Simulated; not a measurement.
Input

```yaml
crystal:
  lattice:
    - [0.0, 4.0121579994, 4.0121579994]
    - [4.0121579994, 0.0, 4.0121579994]
    - [4.0121579994, 4.0121579994, 0.0]
  atoms:
    - { symbol: Na, position: [0.125, 0.125, 0.125] }
    - { symbol: Na, position: [0.875, 0.875, 0.875] }
hamiltonian:
  xc: blyp
  pseudopotentials:
    kind: paw
    paw:
      Na: "pseudopotentials/Na.paw"
basis:
  ecutwfc: 420
  fft_grid_basis: typed
kpoints:
  mp_grid: { grid: [8, 8, 8], shift: [0, 0, 0] }
magnetization:
  spin_polarized: false
scf:
  occupations: { method: fermi_dirac, width: 0.1 }
  lower_state_search: "off"
output:
  stress: true
```

Terminal output

```
Engine: dft, x86_64-unknown-linux-gnu
Pseudopotentials: kind: paw
Pseudopotential: Na, paw, valence charge 9, recommended cutoff 420 eV (normal) 
Functional definition: BLYP
  parameter beta = 0.0042
  parameter a = 0.04918
  parameter b = 0.132
  parameter c = 0.2533
  parameter d = 0.349
  exchange = b88_x(beta = beta)
  correlation = lyp_c(a = a, b = b, c = c, d = d)
Crystal: 2 atoms, lattice volume = 129.171 Å³
Basis set: ecut = 420 eV, 2565 PW (Γ), exchange–correlation on 80×80×80 points (8 copies of the dense FFT grid, shifted against one another)
Bands: 13, of which v1, the nominal top of the filled ones, is band 9 counted from 1 (8 counted from 0)
Symmetry: 48 space group operations
Space group: Fd-3m (ITA 227), of the structure as read, at distance tolerance 5.1e-5 Å
k-points: 29 of 512
Non-local potential: Na, projectors of the file, l = 0: 3, l = 1: 2, l = 2: 1
PAW form: soft (Blöchl's): semilocal exchange-correlation on the pseudo side does not see the compensation charge
PAW frozen core: Na, regenerated for the run's functional, and the local potential with it (the file was generated under x = pbe(κ = 0.804, μ = 0.2195149727645171), c = pbe(β = 0.06672455060314922))
PAW one-centre angular grid: Na, 110 points (default); XC on 96 Gauss nodes
Initial density: superposition of atomic densities (neutral atoms: chi_scale 0, normalization atom), corrected by the library's trained network
Initial wavefunctions: pseudopotential atomic-orbital guess
Functional: x = b88, c = lyp
SCF iter   1: F=—  HF=-2978.296389 eV  |F-HF|=—  |Δ(HF+E_count)|=         —  Δρ=2.37e-3  dr2=3.10e-2  ethr=1.77e-3  ⟨swp⟩=4.3  Hψ=1882  notcnv=0
SCF iter   2: F=—  HF=-2978.297135 eV  |F-HF|=—  |Δ(HF+E_count)|=   7.46e-4  Δρ=1.95e-3  dr2=2.16e-2  ethr=1.72e-4  ⟨swp⟩=1.0  Hψ=609  notcnv=0
SCF iter   3: F=—  HF=-2978.299263 eV  |F-HF|=—  |Δ(HF+E_count)|=   2.13e-3  Δρ=1.17e-3  dr2=8.11e-3  ethr=1.20e-4  ⟨swp⟩=1.0  Hψ=377  notcnv=0
SCF iter   4: F=—  HF=-2978.301016 eV  |F-HF|=—  |Δ(HF+E_count)|=   1.75e-3  Δρ=5.20e-4  dr2=3.11e-4  ethr=4.51e-5  ⟨swp⟩=2.0  Hψ=496  notcnv=0
SCF iter   5: F=—  HF=-2978.302398 eV  |F-HF|=—  |Δ(HF+E_count)|=   1.38e-3  Δρ=2.60e-4  dr2=5.22e-5  ethr=1.73e-6  ⟨swp⟩=2.0  Hψ=596  notcnv=0
SCF iter   6: F=—  HF=-2978.302493 eV  |F-HF|=—  |Δ(HF+E_count)|=   9.45e-5  Δρ=6.27e-5  dr2=6.16e-6  ethr=2.90e-7  ⟨swp⟩=2.0  Hψ=652  notcnv=0
SCF iter   7: F=—  HF=-2978.302531 eV  |F-HF|=—  |Δ(HF+E_count)|=   3.79e-5  Δρ=8.59e-6  dr2=1.62e-7  ethr=3.42e-8  ⟨swp⟩=2.3  Hψ=622  notcnv=0
SCF iter   8: F=-2978.302533 eV  HF=-2978.302533 eV  |F-HF|=8.99e-8  |Δ(HF+E_count)|=   1.96e-6  Δρ=1.72e-6  dr2=4.87e-9  ethr=5.56e-10  ⟨swp⟩=4.7  Hψ=1082  notcnv=0
SCF 1 converged in 8 iterations: F = -2978.302533 eV  dr2 = 4.87e-9
SCF converged after 8 iterations
Free energy (F): -2978.302533 eV
Harris-Foulkes:  -2978.302533 eV  (|F-HF|=8.99e-8)
Internal energy: -2978.271909 eV  (E = F + TS)
E sigma→0 (E₀):  -2978.287221 eV
Entropy (-TS):   -0.030623 eV (-15.312 meV/atom)
Fermi energy:    0.273878 eV
--- Per-component energies (eV) ---
  E_band       = -518.603419
  E_kinetic    = 239.416030
  E_local      = -3297.765870  (includes V_loc(G=0)·N_el)
  E_nonlocal   = 226.626737
  E_hartree    = 1244.835794
  E_xc         = -74.890724
  E_vxc        = -96.200793  (∫ρ·V_xc dr)
  E_paw        = -533.502933  (= ΣΔE_a)
  E_vpaw       = -80.351325  (= ΣTr[D̂ρ^β])
  E_aug_tail   = -0.000046  (compensation charges beyond the density's cutoff)
  E_ewald      = -782.995903
  E_core_change = 0.005006  (= ΣΔE_core)
  E_smearing   = -0.030623  (= −TS)
  E_closure    = -0.000000  (closes the sum)
  Σ components = -2978.302533   (vs F -2978.302533, Δ=0.00e0)
--- Stress (GPa, compression-positive) ---
       -0.035740      -0.000000       0.000000
        0.000000      -0.035740      -0.000000
        0.000000       0.000000      -0.035740
  P = ⅓ Tr σ = -0.0357 GPa (-0.357 kbar)
```

Cost: the BLYP equation of state behind this (2 atoms in its input) took 1.4 s (wall time) on 2 threads of Intel Xeon Platinum 8375C (Ice Lake). The host was shared, and the program was a development build.
